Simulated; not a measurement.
Method: DFT PBE, scalar-relativistic, plane waves, PAW, and for the lanthanide a 4f-in-core norm-conserving potential. All cells share a 690 eV cutoff and Γ-centred k meshes spaced about 0.3 Å⁻¹ or finer (0.25 for metals, 2π included). Collinear spin where magnetic atoms keep a moment.

Relaxed structures of SmVN2, with energies over the first row. Coordination counts N atoms around Sm and V (those within 1.25 times the shortest such distance or 1.15 times the sum of covalent radii; a plus sign parts nearer from farther groups).

```json
{"#": "1", "form": "Amm2", "sites": "Sm 2b; V 2a; N 4d", "V (Å³/atom)": "12.8", "coordination": "Sm 8, V 2+2", "ΔE (meV/atom)": "0", "moments": "no moments"}
{"#": "2", "form": "P-3m1", "sites": "Sm 1b; V 1a; N 2d", "V (Å³/atom)": "12.0", "coordination": "Sm 6, V 6", "ΔE (meV/atom)": "431", "moments": "ferromagnetic moments up to 0.5 μB"}
```

A further structure, relaxed alike (ferromagnetic moments up to 0.3 μB):

```
CELL_PARAMETERS angstrom
3.16334 0.00000 0.00000
-1.58167 2.73954 0.00000
0.00000 0.00000 10.76850
ATOMIC_POSITIONS crystal
Sm 0.66667 0.33333 0.25000
Sm 0.33333 0.66667 0.75000
V 0.00000 0.00000 0.00000
V 0.00000 0.00000 0.50000
N 0.33333 0.66667 0.10081
N 0.66667 0.33333 0.60081
N 0.33333 0.66667 0.39919
N 0.66667 0.33333 0.89919
```

Problem. Place it among the others.

Solution. It falls between rows 1 and 2, 152 meV/atom above row 1, with space group P6_3/mmc (No. 194) and 11.7 Å³/atom. Counting N atoms around Sm and V, this cell has Sm 6, V 6 and row 1 has Sm 8, V 2+2. Sm is surrounded by 6 N at 2.43 Å, 6 Sm at 3.16 Å and 6 V at 3.25 Å; V is surrounded by 6 N at 2.12 Å, 6 V at 3.16 Å and 6 Sm at 3.25 Å; around N lie 3 V at 2.12 Å and 3 Sm at 2.43 Å.

Another magnetic order may lie lower. Trial moments fell under 0.15 μB along the way in Amm2; another start might hold them. Cells relaxed within their symmetry can be saddle points.

The lanthanide is trivalent by construction, without f bands, f moments or other valences.

Wall time of the runs, where recorded: PBE phonon run, 6.9 min on 3 threads; PBE cell relaxation (4 runs, 4 to 8 atoms), 6.5 to 15 min each on one thread. They ran on Intel Xeon at 2.5 GHz (Skylake/Cascade Lake). Launch command of the longest: `dft run input.yaml --threads 1 --pin off --max-ram 2816MiB --backend cpu --events-out ev --progress --plain --runs-dir out`. This isn't a like-for-like benchmark. The hosts were shared with other jobs. The program was a development build.
